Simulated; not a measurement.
Two states of MnAs

```xyz
4
Lattice="5.3253 2.6627 2.6627 2.6627 5.3253 2.6627 2.6627 2.6627 5.3253" Properties=species:S:1:pos:R:3 pbc="T T T"
Mn    0.0000    0.0000    0.0000
Mn    5.3253    5.3253    5.3253
As    2.6627    2.6627    2.6627
As    7.9880    7.9880    7.9880
```

The numbers come from plane-wave PAW DFT: PBE, 420 eV, 6×6×6 Γ-centred k points, fermi-dirac occupations (width 0.0357 eV). Nothing was relaxed.

State A: no moments (no spin polarisation). State B: Mn1 up, Mn2 up (collinear spin).

Task: Compare the two self-consistent states.

Result: State B is lower by 816.0 meV an atom at zero smearing; in free energy at this smearing B lies -811.2 meV an atom from A.

```json
{"state": "A", "free energy (meV/atom)": "811.2", "largest moment in a small sphere (μB)": "0.00", "net moment (μB/cell)": "0.00", "gap on mesh (eV)": "metal", "pressure (GPa)": "-21.6", "largest force (eV/Å)": "0.00"}
{"state": "B", "free energy (meV/atom)": "0.0", "largest moment in a small sphere (μB)": "3.81", "net moment (μB/cell)": "7.75", "gap on mesh (eV)": "metal", "pressure (GPa)": "-5.6", "largest force (eV/Å)": "0.00"}
```

Origin: a known structure type with other elements, at an estimated volume, so it need not be a known compound. Caveats: the k mesh is coarse if the cell is a metal; atoms or cell far from equilibrium.

Timing: of two timed runs behind this (inputs of 4 atoms), the shorter needed 39 s of wall time and the longer 56 s, on one thread (processor not recorded). The program was a development build.
